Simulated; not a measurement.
A plane-wave DFT run (scalar-relativistic PAW potentials unless the input names others): input and command.

```yaml
crystal:
  lattice:
    - [0.0, 4.4694565801, 4.4694565801]
    - [4.4694565801, 0.0, 4.4694565801]
    - [4.4694565801, 4.4694565801, 0.0]
  atoms:
    - { symbol: Rb, position: [0.5, 0.5, 0.5] }
    - { symbol: Rb, position: [0.25, 0.25, 0.25] }
    - { symbol: Rb, position: [0.75, 0.75, 0.75] }
    - { symbol: S, position: [0.0, 0.0, 0.0] }
basis:
  ecutwfc: 420
kpoints:
  mp_grid: { grid: [10, 10, 10] }
hamiltonian:
  xc: pbe
  hubbard: { sites: [{ species: S, l: p, u_eff: 20.0 }] }
scf:
  occupations: { method: gaussian, width: 0.1 }
  max_iter: 60
output:
  forces: true
  eigenvalues: true
  stress: true
```

```bash
dft run input.yaml --threads 1 --pin off --max-ram 2560MiB --backend cpu --events-out ev --progress --plain --runs-dir out
```

Abridged log:
```
Basis set: ecut = 420 eV, 3479 PW (Γ), exchange–correlation on 90×90×90 points (8 copies of the dense FFT grid, shifted against one another)
Bands: 21, of which v1, the nominal top of the filled ones, is band 17 counted from 1 (16 counted from 0)
Symmetry: 48 space group operations
k-points: 47 of 1000
SCF iter   1: F=—  HF=-10697.077411 eV  |F-HF|=—  |Δ(HF+E_count)|=         —  Δρ=1.18e-2  dr2=7.48e-1  ethr=2.30e-3  ⟨swp⟩=1.0  Hψ=6203  notcnv=0
SCF iter   2: F=—  HF=-10700.657293 eV  |F-HF|=—  |Δ(HF+E_count)|=    3.58e0  Δρ=1.16e-2  dr2=1.00e0  ethr=2.27e-3  ⟨swp⟩=2.0  Hψ=1126  notcnv=0
SCF iter   3: F=—  HF=-10701.774366 eV  |F-HF|=—  |Δ(HF+E_count)|=    1.12e0  Δρ=6.49e-3  dr2=3.07e-1  ethr=2.27e-3  ⟨swp⟩=3.0  Hψ=1892  notcnv=0
SCF iter   4: F=—  HF=-10701.739936 eV  |F-HF|=—  |Δ(HF+E_count)|=   3.44e-2  Δρ=3.65e-3  dr2=1.26e-1  ethr=9.29e-4  ⟨swp⟩=3.0  Hψ=1631  notcnv=0
SCF iter   5: F=—  HF=-10701.695457 eV  |F-HF|=—  |Δ(HF+E_count)|=   4.45e-2  Δρ=9.90e-4  dr2=4.65e-3  ethr=3.81e-4  ⟨swp⟩=3.2  Hψ=1848  notcnv=0
SCF iter   6: F=—  HF=-10701.696451 eV  |F-HF|=—  |Δ(HF+E_count)|=   9.94e-4  Δρ=3.13e-4  dr2=4.64e-4  ethr=1.41e-5  ⟨swp⟩=2.1  Hψ=1297  notcnv=0
SCF iter   7: F=—  HF=-10701.696692 eV  |F-HF|=—  |Δ(HF+E_count)|=   2.42e-4  Δρ=9.18e-5  dr2=4.46e-5  ethr=1.41e-6  ⟨swp⟩=2.0  Hψ=1574  notcnv=0
SCF iter   8: F=—  HF=-10701.696778 eV  |F-HF|=—  |Δ(HF+E_count)|=   8.62e-5  Δρ=3.63e-5  dr2=6.55e-6  ethr=1.35e-7  ⟨swp⟩=2.6  Hψ=1592  notcnv=0
SCF iter   9: F=—  HF=-10701.696780 eV  |F-HF|=—  |Δ(HF+E_count)|=   1.29e-6  Δρ=8.51e-6  dr2=2.15e-7  ethr=1.98e-8  ⟨swp⟩=2.8  Hψ=1658  notcnv=0
SCF iter  10: F=-10701.696780 eV  HF=-10701.696780 eV  |F-HF|=3.28e-8  |Δ(HF+E_count)|=   4.65e-7  Δρ=2.16e-6  dr2=9.28e-9  ethr=3.03e-10  ⟨swp⟩=8.3  Hψ=5477  notcnv=0
SCF 1 converged in 10 iterations: F = -10701.696780 eV  dr2 = 9.28e-9
SCF converged after 10 iterations
Free energy (F): -10701.696780 eV
Harris-Foulkes:  -10701.696780 eV  (|F-HF|=3.28e-8)
Internal energy: -10701.686523 eV  (E = F + TS)
E sigma→0 (E₀):  -10701.691652 eV
Entropy (-TS):   -0.010257 eV (-2.564 meV/atom)
Fermi energy:    4.843432 eV
--- Forces (eV/Å), atoms counted from 1 ---
  atom   1  Rb     0.00000000     0.00000000     0.00000000
  atom   2  Rb     0.00000000     0.00000000     0.00000000
  atom   3  Rb     0.00000000     0.00000000     0.00000000
  atom   4  S      0.00000000     0.00000000     0.00000000
--- Stress (GPa, compression-positive) ---
       -0.427252       0.000000       0.000000
        0.000000      -0.427252       0.000000
        0.000000       0.000000      -0.427252
  P = ⅓ Tr σ = -0.4273 GPa (-4.273 kbar)
Occupation matrices written to <dir>
```

Find the fault.

The fault is an enormous or negative U (hamiltonian.hubbard: not typed → {"sites": [{"species": "S", "l": "p", "u_eff": 20.0}]}, the first being the value of the sound run). Setting it back cures it. The run converged all the same, with an energy at zero smearing 932 meV/atom above the reference's (the Hamiltonian itself differs), pressure -0.43 GPa, largest force 0.000 eV/Å, no gap on the mesh, so convergence alone doesn't show that an input is right. A reference run on usual settings, whose relaxation ended at this geometry, converged, and the end of its own relaxation has pressure 0.00 GPa, largest force 0.000 eV/Å, no gap on the mesh.

The run took 6.4 s on 1 thread of Intel(R) Xeon(R) 6975P-C (Granite Rapids), on a shared host, peak memory 0.57 GiB.